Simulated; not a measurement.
The cell is PtTe₂ (1T monolayer); cell and atoms were relaxed with r2SCAN. In-plane lattice: a = 3.983 Å, b = 3.983 Å, γ = 120.0°; thickness between the outer nuclei 2.79 Å. Around Pt lie 6 Te at 2.69 Å; around Te lie 3 Pt at 2.69 Å.

```yaml
crystal:
  lattice:
    - [3.98340, 0.00000, 0.00000]
    - [-1.99170, 3.44972, 0.00000]
    - [0.00000, 0.00000, 30.52659]
  atoms:
    - { symbol: Pt, position: [0.00000, 0.00000, 0.29482] }
    - { symbol: Te, position: [0.33333, 0.66667, 0.34060] }
    - { symbol: Te, position: [0.66667, 0.33333, 0.24905] }
```
The sheet repeats along a and b alone.

4 runs of the program on this cell differ in the functional (and in the settings that go with it). Levels are in eV from each run's valence top; v1 is the last filled band, c1 the first empty one.

Run A, mean stress -1.0 N/m (compression positive):
```
point     v2     v1    c1    c2
    Γ   0.00   0.00  3.49  3.49
    M  -2.38  -1.97  2.84  3.24
    K  -2.27  -2.27  2.13  2.13
```

Run B, mean stress +1.2 N/m (compression positive):
```
point     v2     v1    c1    c2
    Γ   0.00   0.00  2.36  2.36
    M  -2.08  -1.72  1.66  2.06
    K  -1.71  -1.71  1.03  1.03
```

Run C, mean stress -0.1 N/m (compression positive):
```
point     v2     v1    c1    c2
    Γ   0.00   0.00  2.52  2.52
    M  -2.16  -1.77  1.84  2.22
    K  -1.80  -1.80  1.18  1.18
```

Run D, mean stress -0.7 N/m (compression positive):
```
point     v2     v1    c1    c2
    Γ   0.00   0.00  2.94  2.94
    M  -2.27  -1.86  2.28  2.66
    K  -2.01  -2.01  1.59  1.59
```

Problem. Match the runs to PBE, r2SCAN, r2SCANh, PBE0.

Solution. A is PBE0, B is PBE, C is r2SCAN, D is r2SCANh. In order of the gap: PBE 0.71, r2SCAN 0.86, r2SCANh 1.23, PBE0 1.72 eV. The stress vanishes for r2SCAN, which relaxed the cell.

The cell comes from a prototype generator: it can be a known phase or a hypothetical one. Spin polarisation is off.

No spin-orbit coupling is included; it can move band edges with weight on the heavy atoms by tenths of an eV.

The program warns that its thresholds are loose for a hybrid's stress.

The meshes of the hybrids are coarse, so their gaps aren't converged to the digits shown.

Wall times with 3 atoms in the input: PBE band structure, 9.2 s on 2 threads; r2SCAN single point, 17 s on 2 threads; PBE relaxation, 19 s on one NVIDIA H100 GPU, with 2 threads; r2SCAN relaxation, 20 s on one NVIDIA H100 GPU, with 2 threads; r2SCANh single point, 51 s on one NVIDIA H100 GPU, with 2 threads; PBE0 single point, 97 s on one NVIDIA H100 GPU, with 2 threads. They ran on 2 threads of AMD EPYC 7R13 (Zen 3), plus one NVIDIA H100 GPU for 4 of the runs. Each time covers all that its run computed. The hosts were shared, and the program was a development build.
